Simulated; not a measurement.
A crystal relaxed with r2SCAN has space group P-4m2 (No. 115) and a = 4.244 Å, c = 11.982 Å.

```tsv
atom	site	x	y	z
P	1a	0.0000	0.0000	0.0000
Xx	2g	0.0000	0.5000	0.8954
Sb	2f	0.5000	0.5000	0.7638
Xx	2g	0.5000	0.0000	0.6322
Sb	1d	0.0000	0.0000	0.5000
```

With r2SCAN the gap is 1.15 eV and direct, at Γ. HSE06 gives a direct gap of 1.43 eV at Γ. PBE gives a direct gap of 0.84 eV at Γ. Meshes: r2SCAN 6×6×2, HSE06 4×4×2, PBE 6×6×2. r2SCAN's ε∞ is 9.6 along x and y, 9.8 along z.

Task: Which element is Xx?
A. Ga
B. In
C. Tl
D. Al

Result: D. Xx is Al: Al4Sb3P, ordered on the zincblende lattice (P-4m2) with 8 atoms a cell. P is surrounded by 4 Al at 2.46 Å; Al is surrounded by 2 P at 2.46 Å and 2 Sb at 2.64 Å; Sb is surrounded by 4 Al at 2.64 Å; Al is surrounded by 4 Sb at 2.64–2.65 Å; Sb is surrounded by 4 Al at 2.65 Å.

No spin polarisation. The prototype was imposed, so other structures may be more stable.

No spin-orbit coupling is included; it can move band edges with weight on the heavy atoms by tenths of an eV.

The meshes of the hybrids are coarse, so their gaps aren't converged to the digits shown.

Time and hardware: 7 timed runs behind this (inputs of 8 atoms) needed 8.2 s to 2.6 min of wall time each (median 33 s), on 4 threads of Arm Neoverse V2. Of these: r2SCAN single point, 8.2 s; HSE06 single point, 87 s. This isn't a like-for-like benchmark. The hosts were shared with other jobs. The program was a development build.
